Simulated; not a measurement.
Input

```yaml
crystal:
  lattice:
    - [-2.8585042683, 2.8653740334, 1.1847083233]
    - [2.8653740334, -2.8585042683, 1.1847083233]
    - [1.5400098184, 1.5400098184, -1.1721263359]
  atoms:
    - { symbol: Co, position: [0.0002997818, 0.9997002182, 0.0], spin: 1.968 }
    - { symbol: Co, position: [0.7497002182, 0.2502997818, 0.5], spin: 1.968 }
hamiltonian:
  xc: r2scan
  pseudopotentials:
    kind: paw
    paw:
      Co: "pseudopotentials/Co.paw"
basis:
  ecutwfc: 500
  fft_grid_basis: typed
kpoints:
  mp_grid: { grid: [17, 17, 16], shift: [0, 0, 0] }
magnetization:
  spin_polarized: true
scf:
  occupations: { method: fermi_dirac, width: 0.05 }
  lower_state_search: "off"
output:
  stress: true
```

and its output:

```
Engine: dft, x86_64-unknown-linux-gnu
Pseudopotentials: kind: paw
Pseudopotential: Co, paw, valence charge 17, recommended cutoff 500 eV (meta_gga) 
Functional definition: r2SCAN
  parameter k0 = 0.174
  parameter k1 = 0.065
  parameter a1 = 4.9479
  exchange = r2scan_x(k0 = k0, k1 = k1, a1 = a1)
  correlation = r2scan_c
Crystal: 2 atoms, lattice volume = 20.932 Å³
Basis set: ecut = 500 eV, 541 PW (Γ), exchange–correlation on 128×128×80 points (64 copies of the dense FFT grid, shifted against one another)
Bands: 23, of which v1, the nominal top of the filled ones, is band 17 counted from 1 (16 counted from 0)
Symmetry: 4 space group operations
Space group: C2/c (ITA 15), of the structure as read, at distance tolerance 2.8e-5 Å
Magnetic group: BNS 15.85 (UNI 92), of the structure as read, at distance tolerance 2.8e-5 Å
k-points: 1233 of 4624
Non-local potential: Co, projectors of the file, l = 0: 3, l = 1: 2, l = 2: 3, l = 3: 1
PAW form: soft (Blöchl's): semilocal exchange-correlation on the pseudo side does not see the compensation charge
PAW frozen core: Co, regenerated for the run's functional (the file was generated under x = pbe(κ = 0.804, μ = 0.2195149727645171), c = pbe(β = 0.06672455060314922))
PAW one-centre angular grid: Co, 590 points (default); XC on 160 Gauss nodes
Initial density: superposition of atomic densities (chi_scale 0.1, normalization cell)
Starting moments: Σ|m| = 3.936 μB on 2 of 2 sites
Initial wavefunctions: pseudopotential atomic-orbital guess
Functional: x = r2scan, c = r2scan; τ floored in thin density (d = 2e-4 eV/Å³)
iter 1 solved again at ethr=4.85e-4 eV; its pass at ethr=3.10e-3 eV (dr2=1.65e-1 eV) is discarded
SCF iter   1: F=-10262.638462 eV  HF=-10262.232388 eV  |F-HF|=4.06e-1  |Δ(HF+E_count)|=         —  Δρ=5.43e-2 (↑2.32e-2 ↓5.43e-2)  dr2=1.65e-1  dr2_τ=8.34e-2  dr2_m=2.62e-1  M=3.571 μB ∫|m|=3.646 μB  β_m=1.00  ethr=4.85e-4  ⟨swp⟩=1.0  Hψ=311762  notcnv=0
SCF iter   2: F=-10262.816524 eV  HF=-10262.600284 eV  |F-HF|=2.16e-1  |Δ(HF+E_count)|=   3.68e-1  Δρ=1.97e-2 (↑9.68e-3 ↓1.97e-2)  dr2=2.99e-2  dr2_τ=2.42e-3  dr2_m=2.85e-2  M=3.512 μB ∫|m|=3.821 μB  β_m=1.00  ethr=4.84e-4  ⟨swp⟩=3.3  Hψ=118657  notcnv=0  κ⁻¹=1.0e0(r=1)
SCF iter   3: F=-10262.850571 eV  HF=-10262.694099 eV  |F-HF|=1.56e-1  |Δ(HF+E_count)|=   9.38e-2  Δρ=1.04e-2 (↑6.29e-3 ↓1.04e-2)  dr2=1.14e-2  dr2_τ=2.84e-4  dr2_m=6.57e-3  M=3.518 μB ∫|m|=3.913 μB  β_m=1.00  ethr=8.81e-5  ⟨swp⟩=2.1  Hψ=117762  notcnv=0  defer=410  κ⁻¹=2.2e-2(r=2)
SCF iter   4: F=-10262.868786 eV  HF=-10262.775665 eV  |F-HF|=9.31e-2  |Δ(HF+E_count)|=   8.16e-2  Δρ=7.12e-3 (↑7.12e-3 ↓2.91e-3)  dr2=5.87e-3  dr2_τ=5.80e-5  dr2_m=2.43e-3  M=3.528 μB ∫|m|=3.966 μB  β_m=1.00  ethr=3.34e-5  ⟨swp⟩=2.2  Hψ=125505  notcnv=0  defer=663  κ⁻¹=8.8e-4(r=3)
```

The run was cut off at its time limit.

The r2SCAN equation of state behind this (2 atoms in its input) was stopped at its time limit after 2 min of wall time on 2 threads of Intel Xeon Platinum 8259CL (Skylake/Cascade Lake). Command: `dft run input.yaml --threads 2 --pin off --max-ram 6144MiB --backend cpu --events-out ev --progress --plain --runs-dir out`. The host was shared, and the program was a development build.
